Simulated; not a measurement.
What DFT gives for Hf₂Ni₂Sn₂Ir

```
CELL_PARAMETERS angstrom
-3.13756 6.30382 3.36653
3.23494 0.07017 3.32355
3.28319 3.21376 0.02192
ATOMIC_POSITIONS crystal
Hf 0.99922 0.99898 0.98362
Hf 0.49896 0.48964 0.99611
Ni 0.23389 0.71480 0.53209
Ni 0.75192 0.26897 0.47518
Sn 0.12206 0.37806 0.26583
Sn 0.62644 0.83685 0.27554
Ir 0.94624 0.65642 0.70105
```

Level: RPBE, no spin polarisation; 420 eV; 3×5×5 (shifted by 0.5, 0.5, 0.5 steps) mesh; fermi-dirac occupations (width 0.1 eV); the program, fixed geometry.

Q: What is the formation energy?

A: 0.24 eV an atom against the elements' usual phases (free molecules for gases, crystals otherwise, with no correction for O₂ or N₂), so at this geometry it isn't bound against them. Relaxing would lower it.

Q: Is the cell too large or too small?

A: The pressure is 8.5 GPa (compression positive), so with the atoms held at these fractions the cell would first expand; the forces are large, so a full relaxation may end otherwise. The principal stresses 3.3, 7.9, 14.3 GPa differ, so its shape would change too.

Q: Which atom feels the largest force, and which way?

A: The largest is on Ir7: 5.35 eV/Å, components (2.75, -3.59, -2.85). It makes 174° with the line to a nearest neighbour, Ni3 at 2.14 Å, pointing away from it.

Q: What happens at the Fermi level?

A: It is a metal, with about 5.1 states/eV a cell as the mean within 0.25 eV of the Fermi level, mostly Ni d (36 %), Hf d (32 %) and Ir d (16 %).

Q: Describe some of the short contacts.

A: Ni–Ir at 2.14 Å: least valence density 0.90 e/Å³ and ELF 0.30 there. Ni–Sn at 2.56 Å: least valence density 0.36 e/Å³ and ELF 0.33 there. Hf–Ir at 2.62 Å: least valence density 0.52 e/Å³ and ELF 0.36 there. Both are smooth PAW fields, read partly inside the augmentation spheres.

Origin: a cell with a point defect, so it need not be a known compound. Caveats: no spin polarisation, so a magnetic state may lie lower; the k mesh is coarse if the cell is a metal; atoms or cell far from equilibrium; forces of this functional can be a tenth off on these datasets.

The run behind this (7 atoms in its input) took 72 s of wall time on 2 threads (processor not recorded). The program was a development build.
